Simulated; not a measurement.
# Two self-consistent states of CoCl2, rutile type

Aim: solve CoCl2, rutile type (a known structure type filled with other elements, at an estimated volume) from each of its saved states, at one geometry and mesh, and see which is lowest and how they differ.

Program: an electronic-structure code. Level of theory: DFT, r2SCAN, with U_eff = 5.89 eV on Co d, plane waves, PAW. These are calculated values, not measurements.

### 1 Geometry

The structure is tetragonal, space group P4_2/mnm (No. 136). The conventional cell has a = 5.679 Å, b = 5.679 Å, c = 3.733 Å, α = 90.00°, β = 90.00°, γ = 90.00°. Co (site symmetry mmm) is surrounded by 6 Cl at 2.44 Å. Around Cl (site symmetry m2m) lie 3 Co at 2.44 Å.

Coordinates:

```
Co Cl
1.0
     5.67892    0.00000    0.00000
     0.00000    5.67892    0.00000
     0.00000    0.00000    3.73305
Co Cl
2 4
Direct
  0.00000 0.00000 0.00000
  0.50000 0.50000 0.50000
  0.30400 0.30400 0.00000
  0.69600 0.69600 0.00000
  0.80400 0.19600 0.50000
  0.19600 0.80400 0.50000
```

The states: A, Co1 up, Co2 up (collinear spin); B, Co1 up, Co2 down (collinear spin). Each run reads its own saved solution as saved_state.

### 2 State A: the run

Input file input.yaml:

```yaml
crystal:
  lattice:
    - [5.67892135, 0.0, 0.0]
    - [0.0, 5.67892135, 0.0]
    - [0.0, 0.0, 3.73304847]
  atoms:
    - { symbol: Co, position: [0.0, 0.0, 0.0], spin: 3.0 }
    - { symbol: Co, position: [0.5, 0.5, 0.5], spin: 3.0 }
    - { symbol: Cl, position: [0.304, 0.304, 0.0] }
    - { symbol: Cl, position: [0.696, 0.696, 0.0] }
    - { symbol: Cl, position: [0.804, 0.196, 0.5] }
    - { symbol: Cl, position: [0.196, 0.804, 0.5] }
kpoints:
  mp_grid: { grid: [4, 4, 6], shift: [0, 0, 0] }
magnetization:
  spin_polarized: true
scf:
  occupations: { method: fermi_dirac }
  lower_state_search: "off"
  max_iter: 200
hamiltonian:
  pseudopotentials: { kind: paw }
  xc: r2scan
  hubbard:
    projectors: all-electron-ortho-atomic
    sites: [{ species: Co, l: d, u_eff: 5.89 }]
basis:
  ecutwfc: 500
  fft_grid_basis: typed
output:
  forces: true
  stress: true
  eigenvalues: true
  bader: true
  populations: true
  elf: true
  write_potential: true
  volumetric_format: npy
  dos:
    e_range: [-12, 8]
    de: 0.05
    projected: { site_lists: { Cl: [Cl], Co: [Co] } }
checkpoint:
  read: saved_state
```

Log, cut to the lines that bear on the results:

```text
Warning: RAYON_NUM_THREADS=1 ignored (pool sized by the plan → 1); use --threads N
Co: projections on atomic orbitals take those of the free atom [Ne] 3s2 3p6 3d7 4s2, of charge +0.00 (hamiltonian.pseudopotentials.projection_atoms); the dataset's partial waves leave at most 1.4e-6 of an orbital's norm unspanned inside its sphere
Cl: projections on atomic orbitals take those of the free atom [Ne] 3s2 3p5, of charge +0.00 (hamiltonian.pseudopotentials.projection_atoms); the dataset's partial waves leave at most 2.1e-7 of an orbital's norm unspanned inside its sphere
[...]
Pseudopotentials: kind: paw
Pseudopotential: Co, paw, valence charge 17, recommended cutoff 500 eV (meta_gga), Co.paw
Pseudopotential: Cl, paw, valence charge 7, recommended cutoff 500 eV (meta_gga), Cl.paw
Functional definition: r2SCAN
[...]
Crystal: 6 atoms, lattice volume = 120.391 Å³
Basis set: ecut = 500 eV, 3041 PW (Γ), exchange–correlation on 180×180×120 points (64 copies of the dense FFT grid, shifted against one another)
Bands: 41, of which v1, the nominal top of the filled ones, is band 31 counted from 1 (30 counted from 0)
Symmetry: 16 space group operations
Space group: P42/mnm (ITA 136), of the structure as read, at distance tolerance 4.9e-5 Å
Magnetic group: BNS 136.495 (UNI 1155), of the structure as read, at distance tolerance 4.9e-5 Å
k-points: 24 of 96
[...]
Starting moments: Σ|m| = 6 μB on 2 of 6 sites; this step starts from the density that it was given
[...]
Free energy (F): -14601.347806 eV
[...]
E sigma→0 (E₀):  -14601.347806 eV
Fermi energy:    6.684473 eV
[...]
--- Forces (eV/Å), atoms counted from 1 ---
  atom   1  Co     0.00000000    -0.00000000     0.00000000
  atom   2  Co     0.00000000     0.00000000     0.00000000
  atom   3  Cl    -0.03532362    -0.03532362     0.00000000
  atom   4  Cl     0.03532362     0.03532362     0.00000000
  atom   5  Cl    -0.03532362     0.03532362     0.00000000
  atom   6  Cl     0.03532362    -0.03532362     0.00000000
[...]
--- Stress (GPa, compression-positive) ---
        3.364776       0.000000       0.000000
        0.000000       3.364776       0.000000
        0.000000       0.000000       2.293427
  P = ⅓ Tr σ = 3.0077 GPa (30.077 kbar)
--- Band table (eV; the first three rows and the last of 48) ---
[...]
Occupation matrices written to <dir>
--- Löwdin populations: 6 sites ---
  site symbol       q [e]    m [muB]
     0     Co     15.7207     2.8027
     1     Co     15.7207     2.8027
     2     Cl      7.5676     0.0937
     3     Cl      7.5676     0.0937
     4     Cl      7.5676     0.0937
     5     Cl      7.5676     0.0937
  spilling = 0.004652 (of n_electrons = 62.000000)
--- Bader charges: 6 sites ---
  site symbol  charge [e]  shift [e]    m [muB]
     0     Co      1.3499     0.0052     2.8132
     1     Co      1.3499     0.0052     2.8132
     2     Cl     -0.6750     0.0026     0.0934
     3     Cl     -0.6750     0.0026     0.0934
     4     Cl     -0.6750     0.0026     0.0934
     5     Cl     -0.6750     0.0026     0.0934
  estimated error of the sums over rays = 3.6e-4 e
```

Run time: 51 s. Hardware: 1 thread of an x86-64 CPU, shared host; peak memory 0.91 GiB.

### 3 State A: levels and charges

States per cell by energy window, from dos.tsv and pdos.tsv (tetrahedra; eV from the Fermi level):

```
 from    to  total    up  down  Cl p  Co s  Co d
-10.0  -9.0   1.53  1.53  0.00  0.19  0.01  1.32
 -9.0  -8.0   4.54  4.54  0.00  0.32  0.02  4.12
 -8.0  -7.0   4.24  3.93  0.30  0.54  0.06  3.62
 -7.0  -6.0   4.07  1.18  2.90  2.16  0.30  1.53
 -6.0  -5.0   4.74  1.57  3.17  2.40  0.18  2.06
 -5.0  -4.0   6.53  2.81  3.73  5.61  0.08  0.69
 -4.0  -3.0   6.36  2.78  3.58  5.62  0.03  0.62
 -3.0  -2.0   6.01  3.67  2.33  5.68  0.01  0.28
 -2.0  -1.0   0.00  0.00  0.00  0.00  0.00  0.00
 -1.0   0.0   0.00  0.00  0.00  0.00  0.00  0.00
  0.0   1.0   0.00  0.00  0.00  0.00  0.00  0.00
  1.0   2.0   0.00  0.00  0.00  0.00  0.00  0.00
  2.0   3.0   3.91  0.00  3.90  0.13  0.03  3.61
  3.0   4.0   2.29  0.19  2.10  0.25  0.14  1.77
  4.0   5.0   1.80  1.43  0.37  0.30  0.96  0.02
  5.0   6.0   2.26  0.66  1.60  0.31  0.95  0.04
```

On the mesh the valence top lies at -2.08 eV and the conduction bottom at 2.13 eV on this scale.

Gathered by element (positive charge: electrons given up):

```
element  atoms  Bader charge (e)  Bader volume (Å³)  Löwdin charge (e)  Bader moment, size (μB)
     Co      2             +1.35               10.5              +1.28                     2.81
     Cl      4             -0.67               24.9              -0.57                     0.09
```

Löwdin charges rest on a small set of atomic orbitals that misses 0.5 % of the electrons, so they need not add up to the cell's charge and can differ from Bader's even in sign.

Eigenvalues of the corrected shells' occupation matrices:

```
atom  shell  spin               eigenvalues
 Co1      d    up  1.00 1.00 1.00 1.00 1.00
 Co1      d  down  0.02 0.09 0.09 1.00 1.00
 Co2      d    up  1.00 1.00 1.00 1.00 1.00
 Co2      d  down  0.02 0.09 0.09 1.00 1.00
```

The main site moments: Co1 up, Co2 up.

### 4 State B: the run

Changes to input.yaml since step 2:

```diff
@@ -7,3 +7,3 @@
     - { symbol: Co, position: [0.0, 0.0, 0.0], spin: 3.0 }
-    - { symbol: Co, position: [0.5, 0.5, 0.5], spin: 3.0 }
+    - { symbol: Co, position: [0.5, 0.5, 0.5], spin: -3.0 }
     - { symbol: Cl, position: [0.304, 0.304, 0.0] }
@@ -14,2 +14,16 @@
   mp_grid: { grid: [4, 4, 6], shift: [0, 0, 0] }
+  band_path:
+    path:
+      - [0.0, 0.0, 0.0]
+      - [0.0, 0.5, 0.0]
+      - [0.5, 0.5, 0.0]
+      - [0.0, 0.0, 0.0]
+      - [0.0, 0.0, 0.5]
+      - [0.0, 0.5, 0.5]
+      - [0.5, 0.5, 0.5]
+      - [0.0, 0.0, 0.5]
+      - [0.0, 0.5, 0.0]
+      - [0.0, 0.5, 0.5]
+      - [0.5, 0.5, 0.0]
+    npoints: 6
 magnetization:
```

Log, cut to the lines that bear on the results:

```text
Warning: RAYON_NUM_THREADS=1 ignored (pool sized by the plan → 1); use --threads N
Co: projections on atomic orbitals take those of the free atom [Ne] 3s2 3p6 3d7 4s2, of charge +0.00 (hamiltonian.pseudopotentials.projection_atoms); the dataset's partial waves leave at most 1.4e-6 of an orbital's norm unspanned inside its sphere
Cl: projections on atomic orbitals take those of the free atom [Ne] 3s2 3p5, of charge +0.00 (hamiltonian.pseudopotentials.projection_atoms); the dataset's partial waves leave at most 2.1e-7 of an orbital's norm unspanned inside its sphere
[...]
[... 4 set-up lines as earlier in the session ...]
[...]
Crystal: 6 atoms, lattice volume = 120.391 Å³
[...]
--- Stress (GPa, compression-positive) ---
        3.260022      -0.000158       0.000000
       -0.000158       3.260022       0.000000
        0.000000       0.000000       2.022801
  P = ⅓ Tr σ = 2.8476 GPa (28.476 kbar)
--- Band table (eV; the first three rows and the last of 56) ---
[...]
Occupation matrices written to <dir>
--- Löwdin populations: 6 sites ---
  site symbol       q [e]    m [muB]
     0     Co     15.7266     2.7893
     1     Co     15.7266    -2.7893
     2     Cl      7.5651    -0.0283
     3     Cl      7.5651    -0.0283
     4     Cl      7.5651     0.0283
     5     Cl      7.5651     0.0283
  spilling = 0.004622 (of n_electrons = 62.000000)
--- Bader charges: 6 sites ---
  site symbol  charge [e]  shift [e]    m [muB]
     0     Co      1.3459     0.0052     2.7918
     1     Co      1.3459     0.0052    -2.7918
     2     Cl     -0.6730     0.0026    -0.0225
     3     Cl     -0.6729     0.0026    -0.0225
     4     Cl     -0.6730     0.0026     0.0225
     5     Cl     -0.6729     0.0026     0.0225
  estimated error of the sums over rays = 3.4e-4 e
```

Wall time 68 s (1 thread of an x86-64 CPU, shared host); peak memory 1.1 GiB.

### 5 State B: levels and charges

Counts of states in windows (eV from the Fermi level; tetrahedra), total and projected:

```
 from    to  total    up  down  Cl p  Co s  Co d
-10.0  -9.0   0.05  0.03  0.03  0.01  0.00  0.04
 -9.0  -8.0   5.96  2.98  2.98  0.48  0.02  5.38
 -8.0  -7.0   3.98  1.99  1.99  0.60  0.05  3.31
 -7.0  -6.0   4.27  2.13  2.14  2.06  0.31  1.82
 -6.0  -5.0   4.84  2.42  2.42  2.51  0.18  2.04
 -5.0  -4.0   6.30  3.15  3.15  5.34  0.08  0.73
 -4.0  -3.0   6.59  3.29  3.29  5.87  0.03  0.60
 -3.0  -2.0   6.00  3.00  3.00  5.62  0.01  0.33
 -2.0  -1.0   0.00  0.00  0.00  0.00  0.00  0.00
 -1.0   0.0   0.00  0.00  0.00  0.00  0.00  0.00
  0.0   1.0   0.00  0.00  0.00  0.00  0.00  0.00
  1.0   2.0   0.00  0.00  0.00  0.00  0.00  0.00
  2.0   3.0   4.02  2.01  2.01  0.20  0.06  3.60
  3.0   4.0   2.12  1.06  1.06  0.19  0.10  1.72
  4.0   5.0   1.90  0.95  0.95  0.33  0.98  0.07
  5.0   6.0   2.29  1.14  1.14  0.31  0.99  0.02
```

On the mesh the valence top lies at -2.13 eV and the conduction bottom at 2.29 eV on this scale.

By element, from the tables in the log (a charge is positive for electrons lost):

```
element  atoms  Bader charge (e)  Bader volume (Å³)  Löwdin charge (e)  Bader moment, size (μB)
     Co      2             +1.35               10.5              +1.27                     2.79
     Cl      4             -0.67               24.9              -0.57                     0.02
```

Löwdin charges rest on a small set of atomic orbitals that misses 0.5 % of the electrons, so they need not add up to the cell's charge and can differ from Bader's even in sign.

Occupation eigenvalues of the Hubbard shells:

```
atom  shell  spin               eigenvalues
 Co1      d    up  1.00 1.00 1.00 1.00 1.00
 Co1      d  down  0.02 0.09 0.09 1.00 1.00
 Co2      d    up  0.02 0.09 0.09 1.00 1.00
 Co2      d  down  1.00 1.00 1.00 1.00 1.00
```

The main site moments: Co1 up, Co2 down.

### 6 Results

```
state  free energy (meV/atom)  largest site moment (μB)  size of the net moment (μB/cell)  gap (eV)  pressure (GPa)  largest force (eV/Å)  SCF cycles
    A                     4.2                      2.81                              6.00      4.21             3.0                  0.05          10
    B                     0.0                      2.79                              0.00      4.42             2.8                  0.05          10
```

**Reading.** State B lies lowest, 4.2 meV per atom under state A. Every run converged, so convergence alone does not show that a state is the lowest.

Caveats: gaps of Fe, Co and Ni magnets come out low on these datasets.
